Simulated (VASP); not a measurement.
# ReSe2: single point with PBEsol

ReSe2:

```
Re Se
1.0
     3.72076    0.00000    0.00000
    -1.86038    3.22227    0.00000
     0.00000    0.00000    6.00236
Re Se
1 2
Direct
  0.00000 0.00000 0.00000
  0.33333 0.66667 0.25200
  0.66667 0.33333 0.74800
```

The cell comes from a database or a generator and needn't be the stable form of this composition.

```yaml
Program: VASP 6.6.1
Task: single point
Functional: PBEsol
Potentials_or_basis: VASP PAW PBE potentials, release 64 (Re, Se)
Cutoff: 520 eV
k_mesh: 6 × 6 × 3
Occupations: gaussian, width 0.05 eV
Spin: collinear spin, ferromagnetic start
Starting_moments: "[1.0, 0.0, 0.0] μB"
Fixed_moment: 3 μB
Further_INCAR_settings: ALGO = Normal; EDIFF = 1e-07; NBANDS = 20
```

* Pressure: -8.0 GPa
* Largest force: 1.068 eV/Å
* Net moment: 3.00 μB per cell
* Site moments: Re +2.39; Se +0.14 μB
* Valence electrons inside the program's atomic spheres: Re 5.54; Se 3.79

Forces on the atoms (eV/Å):
```
Re   0.000  0.000  0.000
Se   0.000  0.000 -1.068
Se   0.000  0.000  1.068
```

Stress tensor (GPa, compression positive):
```
-8.10  0.00  0.00
 0.00 -8.10  0.00
 0.00  0.00 -7.74
```

It took 36 s on 1 thread of Intel(R) Xeon(R) 6975P-C (Granite Rapids), with other jobs on the host, peak memory 0.22 GiB.

Caveat: the moment is held away from its start; the PAW data sets were made with another functional, which shifts forces and pressure a little; this functional lacks dispersion, which binds the layers, so the pressure and a relaxed spacing across them are unreliable; the total moment is fixed, so each spin has its own Fermi level. Spin-orbit coupling is left out, which matters for the levels of Re.
